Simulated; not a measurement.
# NiSb (P6_3/mmc): electronic structure

What is the electronic structure of NiSb (P6_3/mmc) at the cell found before?

Program: an electronic-structure code. Level of theory: DFT PBE, scalar-relativistic, plane waves, PAW. These are calculated values, not measurements.

**1. The starting structure**

It takes space group P6_3/mmc (No. 194, hexagonal). Conventional cell: a = 3.971 Å, b = 3.971 Å, c = 5.168 Å, α = 90.00°, β = 90.00°, γ = 120.00°. Around Ni (site symmetry -3m) lie 2 Ni at 2.58 Å and 6 Sb at 2.63 Å. Around Sb (site symmetry -6m2) lie 6 Ni at 2.63 Å.

Structure file:

```cif
data_structure
_symmetry_space_group_name_H-M 'P6_3/mmc'
_symmetry_Int_Tables_number 194
_cell_length_a 3.9711
_cell_length_b 3.9711
_cell_length_c 5.1680
_cell_angle_alpha 90.000
_cell_angle_beta 90.000
_cell_angle_gamma 120.000
_cell_volume 70.58
loop_
_atom_site_label
_atom_site_type_symbol
_atom_site_symmetry_multiplicity
_atom_site_Wyckoff_symbol
_atom_site_fract_x
_atom_site_fract_y
_atom_site_fract_z
_atom_site_occupancy
Ni1 Ni 2 a 0.00000 0.00000 0.00000 1
Sb1 Sb 2 c 0.33333 0.66667 0.25000 1
```

The moments start at Ni 0.05 μB.

**2. Bands and density of states at the final cell**

The input, input.yaml:

```yaml
crystal:
  lattice:
    - [3.9710518376, 0.0, 0.0]
    - [-1.9855259188, 3.4390317711, 0.0]
    - [0.0, 0.0, 5.1680081343]
  atoms:
    - { symbol: Ni, position: [0.0, 0.0, 0.0], spin: 0.05 }
    - { symbol: Ni, position: [0.0, 0.0, 0.5], spin: 0.05 }
    - { symbol: Sb, position: [0.3333333333, 0.6666666667, 0.25] }
    - { symbol: Sb, position: [0.6666666667, 0.3333333333, 0.75] }
basis:
  ecutwfc: 420
  ecutrho_ratio: 4
kpoints:
  mp_grid: { grid: [10, 10, 8] }
  band_path:
    path:
      - [[0.0, 0.0, 0.0], [0.5, 0.0, 0.0], [0.33333333, 0.33333333, 0.0], [0.0, 0.0, 0.0], [0.0, 0.0, 0.5], [0.5, 0.0, 0.5], [0.33333333, 0.33333333, 0.5], [0.0, 0.0, 0.5]]
      - [[0.5, 0.0, 0.5], [0.5, 0.0, 0.0]]
      - [[0.33333333, 0.33333333, 0.5], [0.33333333, 0.33333333, 0.0]]
    npoints: 14
hamiltonian:
  xc: pbe
scf:
  occupations: { method: gaussian, width: 0.05 }
  lower_state_search: "off"
  n_extra_bands: 19
output:
  forces: true
  stress: true
  eigenvalues: true
  populations: true
  dos: { projected: true, de: 0.02, nscf_kmesh: { grid: [15, 15, 12] } }
  bader: true
  write_density: true
  write_potential: true
  elf: true
  volumetric_format: npy
magnetization:
  spin_polarized: true
checkpoint:
  read: start.run
  write: ck
  compress: false
  write_wavefunctions: false
  write_every: 100000
```

It reads its starting density from start.run, saved by an earlier run on this cell.

Started as:

```console
> dft run input.yaml --threads 4 --pin off --max-ram 7168MiB --backend cpu --events-out ev --progress --plain --runs-dir out
```

What does the calculation give? Wanted: pressure; gap; states at the Fermi level; Bader charges; highest ELF outside the cores.

As calculated:

| quantity | value |
| --- | --- |
| pressure | -0.01 GPa |
| gap | none (metal) |
| states at the Fermi level | 2.1 per eV per cell |
| Bader charges | Ni -0.22; Sb +0.22 e |
| highest ELF outside the cores | 0.51, about 1.3 Å from Sb |

In words: It comes out metallic; the largest share of the states at the Fermi level is Ni 3d (55 % of the projected weight, then Sb 5p with 35 %). Sb gives up the most charge, +0.22 e by Bader's partition. Measured lattice constant a of NiSb: 3.942 Å (300 K; a printed reference work, data compilation). This calculation gives 3.971 Å (+0.7 %). The calculation is for 0 K without zero-point motion. A run loses the moments it was seeded with; other starts can end magnetic. Spin–orbit coupling is left out, though the cell holds Sb; it can open a gap where p bands cross.

**Sources of the measured values.**

A printed reference work, data compilation reports, for a bulk crystal of NiSb at 300 K: lattice constant a 3.942 ± 0.001 Å.

Run time: a run of the calculation behind this (4 atoms in its input, 3 SCF iterations) took 34 s of wall time on 4 threads of Arm Neoverse V2, with a peak memory of 0.96 GiB. The host was shared, so the time is rough. The program was a development build.
